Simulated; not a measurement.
# Ti₄Mo: which arrangement of Ti and Mo?

These are results of DFT PBE, scalar-relativistic, plane waves, PAW, not measurements. All cells share a 420 eV cutoff and Γ-centred k meshes spaced about 0.3 Å⁻¹ or finer (0.25 for metals, 2π included). No spin polarisation.

Temperature and zero-point effects are left out. Each row is a relaxed arrangement of Ti and Mo on shared sites of the bcc type. The column n gives the unlike atoms among the 8 nearest shared sites, averaged over those sites; energies count from the lowest row.

| row | space group | source | atoms | n (of 8) | V (Å³/atom) | gap on mesh (eV) | ΔE (meV/atom) |
| --- | --- | --- | --- | --- | --- | --- | --- |
| 1 | Fmmm (No. 69) | invented | 5 | 1.60 | 16.89 | 0 | 68 |
| 2 | I4/mmm (No. 139) | invented | 5 | 3.20 | 16.89 | 0 | 51 |
| 3 | I4/m (No. 87) | invented | 5 | 3.20 | 16.89 | 0 | 0 |
| 4 | R-3m (No. 166) | invented | 5 | 3.20 | 16.79 | 0 | ? |

The cell of row 4:

```
CELL_PARAMETERS angstrom
2.29019 1.32224 4.62171
-2.29019 1.32224 4.62171
0.00000 -2.64449 4.62171
ATOMIC_POSITIONS crystal
Ti 0.39776 0.39776 0.39776
Ti 0.60224 0.60224 0.60224
Ti 0.81925 0.81925 0.81925
Ti 0.18075 0.18075 0.18075
Mo 0.00000 0.00000 0.00000
```

Question: Estimate the missing energy, and say where the row ranks.

Answer: 5 meV/atom, level, within the noise, with row 3 and below row 2. The count n alone doesn't order these rows. Rows 2 and 3 share n and still differ by 51 meV/atom, so farther pairs, strain or a change of electronic state count too. Row 4: Ti on its first site has 3 Mo at 2.79 Å and 11 Ti at 2.84–3.19 Å; Ti on its second site has 1 Mo at 2.51 Å, 3 Ti at 2.67 Å, 7 Ti at 2.91–3.10 Å and 3 Mo at 3.39 Å; Mo has 2 Ti at 2.51 Å, 6 Ti at 2.79 Å and 6 Ti at 3.39 Å.

The k mesh leaves some 4 meV/atom of noise in the energy of each metallic cell. Only small cells were tried; in real samples the shared sites are often disordered. Some types were kept out of the candidates beforehand, so the set may lack a known form.

Wall times, where recorded: PBE cell relaxation (10 runs, 5 atoms), 11 s to 2.4 min each on one thread; PBE phonon run, 1.8 min on 3 threads. They ran on Intel Xeon 6975P-C (Granite Rapids). Launch command of the longest: `dft run input.yaml --threads 1 --pin off --max-ram 2560MiB --backend cpu --events-out ev --progress --plain --runs-dir out`. This isn't a like-for-like benchmark. The hosts were shared, so the times are rough. The program was a development build.
